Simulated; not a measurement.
An input:

```yaml
crystal:
  lattice:
    - [4.0565153922, 0.0, 0.0]
    - [-2.0282576961, 3.5130453805, 0.0]
    - [0.0, 0.0, 2.5589234658]
  atoms:
    - { symbol: Fe, position: [1.0, 0.0, 0.0] }
    - { symbol: Fe, position: [0.3333333333, 0.6666666667, 0.5] }
    - { symbol: Fe, position: [0.6666666667, 0.3333333333, 0.5] }
hamiltonian:
  xc: blyp
  pseudopotentials:
    kind: paw
    paw:
      Fe: "pseudopotentials/Fe.paw"
basis:
  ecutwfc: 420
  fft_grid_basis: typed
kpoints:
  mp_grid: { grid: [11, 11, 14], shift: [0, 0, 0] }
magnetization:
  spin_polarized: false
scf:
  occupations: { method: fermi_dirac, width: 0.1 }
  lower_state_search: "off"
output:
  stress: true
```

and its output:

```
Engine: dft, aarch64-unknown-linux-gnu
Pseudopotentials: kind: paw
Pseudopotential: Fe, paw, valence charge 16, recommended cutoff 420 eV (normal) 
Functional definition: BLYP
  parameter beta = 0.0042
  parameter a = 0.04918
  parameter b = 0.132
  parameter c = 0.2533
  parameter d = 0.349
  exchange = b88_x(beta = beta)
  correlation = lyp_c(a = a, b = b, c = c, d = d)
Crystal: 3 atoms, lattice volume = 36.467 Å³
Basis set: ecut = 420 eV, 705 PW (Γ), exchange–correlation on 60×60×36 points (8 copies of the dense FFT grid, shifted against one another)
Bands: 29, of which v1, the nominal top of the filled ones, is band 24 counted from 1 (23 counted from 0)
Symmetry: 24 space group operations
Space group: P6/mmm (ITA 191), of the structure as read, at distance tolerance 3.3e-5 Å
k-points: 128 of 1694
Non-local potential: Fe, projectors of the file, l = 0: 3, l = 1: 2, l = 2: 3, l = 3: 1
PAW form: soft (Blöchl's): semilocal exchange-correlation on the pseudo side does not see the compensation charge
PAW frozen core: Fe, regenerated for the run's functional, and the local potential with it (the file was generated under x = pbe(κ = 0.804, μ = 0.2195149727645171), c = pbe(β = 0.06672455060314922))
PAW one-centre angular grid: Fe, 590 points (default); XC on 64 Gauss nodes
Initial density: superposition of atomic densities (neutral atoms: chi_scale 0, normalization atom), corrected by the library's trained network
Initial wavefunctions: pseudopotential atomic-orbital guess
Functional: x = b88, c = lyp
SCF iter   1: F=—  HF=-13463.543373 eV  |F-HF|=—  |Δ(HF+E_count)|=         —  Δρ=3.12e-2  dr2=2.60e-1  ethr=1.77e-3  ⟨swp⟩=5.3  Hψ=26237  notcnv=0  defer=92
automatic band count: the SCF goes on with 34 bands, as 29 were too few: the levels above may hold too much charge
SCF iter   2: F=—  HF=-13463.507798 eV  |F-HF|=—  |Δ(HF+E_count)|=   3.56e-2  Δρ=1.59e-2  dr2=7.96e-2  ethr=5.41e-4  ⟨swp⟩=2.0  Hψ=6049  notcnv=0  defer=124
SCF iter   3: F=—  HF=-13463.494473 eV  |F-HF|=—  |Δ(HF+E_count)|=   1.33e-2  Δρ=4.31e-3  dr2=5.38e-3  ethr=1.66e-4  ⟨swp⟩=2.0  Hψ=6449  notcnv=0  defer=124
SCF iter   4: F=—  HF=-13463.494291 eV  |F-HF|=—  |Δ(HF+E_count)|=   1.83e-4  Δρ=1.96e-3  dr2=3.73e-4  ethr=1.12e-5  ⟨swp⟩=1.0  Hψ=4228  notcnv=0  defer=124
SCF iter   5: F=—  HF=-13463.494153 eV  |F-HF|=—  |Δ(HF+E_count)|=   1.38e-4  Δρ=2.64e-4  dr2=1.54e-5  ethr=7.77e-7  ⟨swp⟩=1.1  Hψ=4240  notcnv=0  defer=124
SCF iter   6: F=—  HF=-13463.494171 eV  |F-HF|=—  |Δ(HF+E_count)|=   1.78e-5  Δρ=6.66e-5  dr2=6.28e-7  ethr=3.22e-8  ⟨swp⟩=1.8  Hψ=4723  notcnv=0  defer=124
SCF iter   7: F=—  HF=-13463.494171 eV  |F-HF|=—  |Δ(HF+E_count)|=   1.33e-7  Δρ=2.14e-5  dr2=1.32e-7  ethr=2.08e-10  ⟨swp⟩=4.9  Hψ=15878  notcnv=0
SCF iter   8: F=-13463.494171 eV  HF=-13463.494171 eV  |F-HF|=4.18e-10  |Δ(HF+E_count)|=   7.19e-9  Δρ=2.69e-6  dr2=6.91e-10  ethr=2.08e-10  ⟨swp⟩=4.0  Hψ=12452  notcnv=0
SCF 1 converged in 8 iterations: F = -13463.494171 eV  dr2 = 6.91e-10
SCF converged after 8 iterations
Free energy (F): -13463.494171 eV
Harris-Foulkes:  -13463.494171 eV  (|F-HF|=4.18e-10)
Internal energy: -13463.272953 eV  (E = F + TS)
E sigma→0 (E₀):  -13463.383562 eV
Entropy (-TS):   -0.221218 eV (-73.739 meV/atom)
Fermi energy:    17.538900 eV
--- Per-component energies (eV) ---
  E_band       = -682.321658
  E_kinetic    = 1052.702880
  E_local      = -6468.690085  (includes V_loc(G=0)·N_el)
  E_nonlocal   = 642.774219
  E_hartree    = 2711.966695
  E_xc         = -347.437247
  E_vxc        = -446.297583  (∫ρ·V_xc dr)
  E_paw        = -4123.446224  (= ΣΔE_a)
  E_vpaw       = -886.746399  (= ΣTr[D̂ρ^β])
  E_aug_tail   = 0.002769  (compensation charges beyond the density's cutoff)
  E_ewald      = -6931.175806
  E_core_change = 0.029847  (= ΣΔE_core)
  E_smearing   = -0.221218  (= −TS)
  E_closure    = -0.000000  (closes the sum)
  Σ components = -13463.494171   (vs F -13463.494171, Δ=0.00e0)
--- Stress (GPa, compression-positive) ---
      -21.840325      -0.000000       0.000000
       -0.000000     -21.840325       0.000000
        0.000000       0.000000     -19.706666
  P = ⅓ Tr σ = -21.1291 GPa (-211.291 kbar)
```

Cost: the BLYP equation of state behind this (3 atoms in its input) took 5.5 s (wall time) on 2 threads (processor not recorded). The program was a development build.
